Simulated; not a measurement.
All numbers below come from DFT PBE, scalar-relativistic, plane waves, PAW. All cells share a 420 eV cutoff and Γ-centred k meshes spaced at most about 0.3 Å⁻¹ (about 0.25 or finer for metals, 2π included). No spin polarisation.

Each guess is relaxed in cell and atoms at zero pressure, on a coarse mesh first where it starts far from rest and then on a converged one. The steps can't lower the symmetry of the start, but it can rise. Energies are static (0 K, no zero-point motion).

Two unrelaxed guesses for Be3CdSe:

A.

```cif
data_structure
_symmetry_space_group_name_H-M 'P6/mmm'
_symmetry_Int_Tables_number 191
_cell_length_a 4.4123
_cell_length_b 4.4123
_cell_length_c 5.3920
_cell_angle_alpha 90.000
_cell_angle_beta 90.000
_cell_angle_gamma 120.000
_cell_volume 90.91
loop_
_atom_site_label
_atom_site_type_symbol
_atom_site_symmetry_multiplicity
_atom_site_Wyckoff_symbol
_atom_site_fract_x
_atom_site_fract_y
_atom_site_fract_z
_atom_site_occupancy
Be1 Be 3 g 0.50000 0.00000 0.50000 1
Cd1 Cd 1 b 0.00000 0.00000 0.50000 1
Se1 Se 1 a 0.00000 0.00000 0.00000 1
```

B.

```cif
data_structure
_symmetry_space_group_name_H-M 'Pm-3m'
_symmetry_Int_Tables_number 221
_cell_length_a 3.9126
_cell_length_b 3.9126
_cell_length_c 3.9126
_cell_angle_alpha 90.000
_cell_angle_beta 90.000
_cell_angle_gamma 90.000
_cell_volume 59.90
loop_
_atom_site_label
_atom_site_type_symbol
_atom_site_symmetry_multiplicity
_atom_site_Wyckoff_symbol
_atom_site_fract_x
_atom_site_fract_y
_atom_site_fract_z
_atom_site_occupancy
Be1 Be 3 c 0.00000 0.50000 0.50000 1
Cd1 Cd 1 a 0.00000 0.00000 0.00000 1
Se1 Se 1 b 0.50000 0.50000 0.50000 1
```

Question: Which guess leads to the lower structure, and by how much?

Answer: A ends lower, by 180 meV/atom. A: P6/mmm at 18.2 Å³/atom → P6/mmm at 20.8 Å³/atom; B: Pm-3m at 12.0 Å³/atom → Pm-3m (antiperovskite type) at 17.0 Å³/atom. Counting Be or Cd atoms around Se (for each partner element, those within 1.25 times its shortest distance or 1.15 times the sum of covalent radii, where it is the nearest in units of that sum or under 1.3), the end of A has Se 2 and the end of B has Se 6. End of A. Conventional cell: a = 4.744 Å, c = 5.349 Å. Around Be lie 4 Be at 2.37 Å and 2 Cd at 2.37 Å; around Cd lie 6 Be at 2.37 Å and 2 Se at 2.67 Å; around Se lie 2 Cd at 2.67 Å. End of B. Conventional cell: a = 4.400 Å. Around Be lie 2 Se at 2.20 Å, 4 Cd at 3.11 Å and 8 Be at 3.11 Å; Cd has 12 Be at 3.11 Å; Se is surrounded by 6 Be at 2.20 Å.

Ends held by symmetry can be saddle points. Neither end is the lowest form computed: that has space group P4mm (No. 99) and lies 0.34 eV/atom below the better end. Even the lowest of the cells shown lies +0.72 eV/atom against the elements. Some structure types and database cells were kept out of the candidates from the start, so a known form may be missing.
